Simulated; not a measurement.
Input

```yaml
crystal:
  lattice:
    - [0.0, 1.8167431579, 1.8167431579]
    - [1.8167431579, 0.0, 1.8167431579]
    - [1.8167431579, 1.8167431579, 0.0]
  atoms:
    - { symbol: Cr, position: [0.0, 0.0, 0.0] }
hamiltonian:
  xc: r2scan
  pseudopotentials:
    kind: paw
    paw:
      Cr: "pseudopotentials/Cr.paw"
basis:
  ecutwfc: 500
  fft_grid_basis: typed
kpoints:
  mp_grid: { grid: [15, 15, 15], shift: [0, 0, 0] }
magnetization:
  spin_polarized: false
scf:
  occupations: { method: fermi_dirac, width: 0.1 }
relax:
  max_steps: 60
  f_tol: 0.01
  cell: {}
```

Terminal output

```
Engine: dft, x86_64-unknown-linux-gnu
Pseudopotentials: kind: paw
Pseudopotential: Cr, paw, valence charge 14, recommended cutoff 500 eV (meta_gga) 
Functional definition: r2SCAN
  parameter k0 = 0.174
  parameter k1 = 0.065
  parameter a1 = 4.9479
  exchange = r2scan_x(k0 = k0, k1 = k1, a1 = a1)
  correlation = r2scan_c
Crystal: 1 atoms, lattice volume = 11.993 Å³
Basis set: ecut = 500 eV, 307 PW (Γ), exchange–correlation on 80×80×80 points (64 copies of the dense FFT grid, shifted against one another)
Bands: 11, of which v1, the nominal top of the filled ones, is band 7 counted from 1 (6 counted from 0)
Symmetry: 48 space group operations
Space group: Fm-3m (ITA 225), of the structure as read, at distance tolerance 2.3e-5 Å
k-points: 120 of 3375
Non-local potential: Cr, projectors of the file, l = 0: 3, l = 1: 2, l = 2: 3, l = 3: 1
PAW form: soft (Blöchl's): semilocal exchange-correlation on the pseudo side does not see the compensation charge
PAW frozen core: Cr, regenerated for the run's functional (the file was generated under x = pbe(κ = 0.804, μ = 0.2195149727645171), c = pbe(β = 0.06672455060314922))
PAW one-centre angular grid: Cr, 590 points (default); XC on 160 Gauss nodes
Initial density: superposition of atomic densities (neutral atoms: chi_scale 0, normalization atom), corrected by the library's trained network
Initial wavefunctions: pseudopotential atomic-orbital guess
Functional: x = r2scan, c = r2scan; τ floored in thin density (d = 2e-4 eV/Å³)
SCF iter   1: F=—  HF=-3382.013243 eV  |F-HF|=—  |Δ(HF+E_count)|=         —  Δρ=1.18e-2  dr2=1.17e-2  dr2_τ=8.17e-3  ethr=1.77e-3  ⟨swp⟩=4.0  Hψ=6408  notcnv=0
SCF iter   2: F=—  HF=-3382.011810 eV  |F-HF|=—  |Δ(HF+E_count)|=   1.43e-3  Δρ=8.79e-3  dr2=6.17e-3  dr2_τ=2.90e-4  ethr=8.36e-5  ⟨swp⟩=2.6  Hψ=3512  notcnv=0
SCF iter   3: F=—  HF=-3382.010424 eV  |F-HF|=—  |Δ(HF+E_count)|=   1.39e-3  Δρ=1.96e-3  dr2=1.05e-4  dr2_τ=7.81e-5  ethr=4.41e-5  ⟨swp⟩=2.5  Hψ=2140  notcnv=0
SCF iter   4: F=—  HF=-3382.010630 eV  |F-HF|=—  |Δ(HF+E_count)|=   2.06e-4  Δρ=1.93e-4  dr2=2.86e-6  dr2_τ=5.88e-7  ethr=7.51e-7  ⟨swp⟩=2.9  Hψ=2195  notcnv=0
SCF iter   5: F=—  HF=-3382.010632 eV  |F-HF|=—  |Δ(HF+E_count)|=   1.42e-6  Δρ=4.44e-5  dr2=1.21e-7  dr2_τ=8.70e-9  ethr=2.04e-8  ⟨swp⟩=3.0  Hψ=2346  notcnv=0
SCF iter   6: F=-3382.010632 eV  HF=-3382.010632 eV  |F-HF|=3.05e-10  |Δ(HF+E_count)|=   1.33e-8  Δρ=6.32e-6  dr2=1.95e-9  dr2_τ=1.57e-10  ethr=7.14e-10  ⟨swp⟩=3.7  Hψ=3709  notcnv=0
SCF 1 converged in 6 iterations: F = -3382.010632 eV  dr2 = 1.95e-9
...
Initial wavefunctions: pseudopotential atomic-orbital guess (no wavefunctions were taken with the density)
iter 1 solved again at ethr=1.51e-9 eV; its pass at ethr=3.10e-3 eV (dr2=2.12e-7 eV) is discarded
SCF iter   1: F=—  HF=-3382.018302 eV  |F-HF|=—  |Δ(HF+E_count)|=         —  Δρ=6.72e-5  dr2=1.35e-7  dr2_τ=7.08e-8  ethr=1.51e-9  ⟨swp⟩=3.0  Hψ=10194  notcnv=0
SCF iter   2: F=—  HF=-3382.018302 eV  |F-HF|=—  |Δ(HF+E_count)|=   8.92e-8  Δρ=2.65e-5  dr2=9.31e-9  dr2_τ=2.24e-8  ethr=9.65e-10  ⟨swp⟩=2.3  Hψ=1596  notcnv=0
SCF iter   3: F=—  HF=-3382.018302 eV  |F-HF|=—  |Δ(HF+E_count)|=   3.30e-8  Δρ=2.15e-5  dr2=3.01e-8  dr2_τ=2.41e-9  ethr=6.65e-11  ⟨swp⟩=2.0  Hψ=2226  notcnv=0
SCF iter   4: F=—  HF=-3382.018302 eV  |F-HF|=—  |Δ(HF+E_count)|=   4.79e-9  Δρ=1.59e-6  dr2=8.47e-11  dr2_τ=4.72e-11  ethr=6.65e-11  ⟨swp⟩=2.3  Hψ=2139  notcnv=0
SCF iter   5: F=—  HF=-3382.018302 eV  |F-HF|=—  |Δ(HF+E_count)|=  1.82e-10  Δρ=4.63e-7  dr2=1.58e-11  dr2_τ=1.06e-12  ethr=1.00e-12  ⟨swp⟩=5.0  Hψ=4804  notcnv=0
SCF iter   6: F=-3382.018302 eV  HF=-3382.018302 eV  |F-HF|=0.00e0  |Δ(HF+E_count)|=  4.55e-12  Δρ=4.64e-8  dr2=9.07e-14  dr2_τ=3.22e-14  ethr=1.00e-12  ⟨swp⟩=4.5  Hψ=4509  notcnv=0
SCF 4 converged in 6 iterations: F = -3382.018302 eV  dr2 = 9.07e-14
relax step   4: F+E_penalty+E_count = -3382.01830172 eV  Δ(F+E_penalty+E_count) = +1.545e-4 eV  max|allowed force component| = 0.000e0 eV/Å  Δτ_max = 0.0000 Å  P = +0.031 GPa  Ω = 11.648 Å³  stress off target by 3.13e-2 GPa  SCF on the basis re-selected at this cell (its energy is not comparable with the rows above)  (6 SCF iters)
basis re-selected at this cell: Δ(F+E_penalty+E_count) = +1.545e-4 eV, ΔP = -0.008 GPa vs the last step (what re-selecting the basis moved, of the pressure what is left beyond the Pulay correction that the steps carried, after the strain that the cell walked since its last selection, with what the two solves' SCF thresholds leave and, on support functions, any second-order correction that the steps lacked; it is no measure of the basis error at this ecutwfc). This SCF's stress stands 3.13e-2 GPa from its target on what of the cell is left free (relax.cell.stress_tol is 5.00e-2 GPa) and its largest allowed force component is 0.00e0 eV/Å (relax.f_tol is 1.00e-2 eV/Å): within both
SCF converged after 6 iterations
Free energy (F): -3382.018302 eV
Harris-Foulkes:  -3382.018302 eV  (|F-HF|=0.00e0)
Internal energy: -3381.964508 eV  (E = F + TS)
E sigma→0 (E₀):  -3381.991405 eV
Entropy (-TS):   -0.053793 eV (-53.793 meV/atom)
Fermi energy:    18.924535 eV
--- Per-component energies (eV) ---
  E_band       = -162.721925
  E_kinetic    = 343.823636
  E_local      = -1182.055083  (includes V_loc(G=0)·N_el)
  E_nonlocal   = 79.088010
  E_hartree    = 515.686253
  E_xc         = -137.877030
  E_vxc        = -200.679368  (∫ρ·V_xc dr)
  E_paw        = -1202.327596  (= ΣΔE_a)
  E_vpaw       = -246.957049  (= ΣTr[D̂ρ^β])
  E_aug_tail   = 0.000187  (compensation charges beyond the density's cutoff)
  E_vtau       = 12.685245  (kinetic-family band-sum trace: ∫τ·v_τ [+ j·A + Jᵃ·Aᵃ] dr)
  E_ewald      = -1798.030559
  E_core_change = -0.272327  (= ΣΔE_core)
  E_smearing   = -0.053793  (= −TS)
  E_closure    = 0.000000  (closes the sum)
  Σ components = -3382.018302   (vs F -3382.018302, Δ=0.00e0)
--- Forces (eV/Å), atoms counted from 1 ---
  atom   1  Cr    -0.00000000     0.00000000     0.00000000
  max |Σ_I F_I| component: 6.16e-32 eV/Å
--- Stress (GPa, compression-positive) ---
        0.031291       0.000000       0.000000
        0.000000       0.031291       0.000000
        0.000000       0.000000       0.031291
  P = ⅓ Tr σ = 0.0313 GPa (0.313 kbar)
--- Relaxed structure (3 steps of the walk, 3 accepted, 1 SCFs on fresh bases) ---
  F+E_penalty+E_count = -3382.01830172 eV   max|allowed force component| = 0.000e0 eV/Å   (the final SCF, on the basis selected at the relaxed cell)
  cell:  # Å, volume = 11.6483 Å³
    - [-5.732293537007537e-35, 1.7991902402189568, 1.7991902402189568]
    - [1.7991902402189568, -7.643058049343385e-35, 1.7991902402189568]
    - [1.7991902402189568, 1.7991902402189568, -1.7196880611022617e-34]
  atoms:
    - { symbol: Cr, position: [0.0, 0.0, 0.0] }
```

Command:

```sh
dft run input.yaml --threads 1 --pin off --max-ram 3584MiB --backend cpu --events-out ev --progress --plain --runs-dir out
```

On 1 thread of Intel(R) Xeon(R) Platinum 8259CL CPU @ 2.50GHz (Skylake/Cascade Lake) (shared host) this took about 14 s of wall time and 13 s of CPU time.
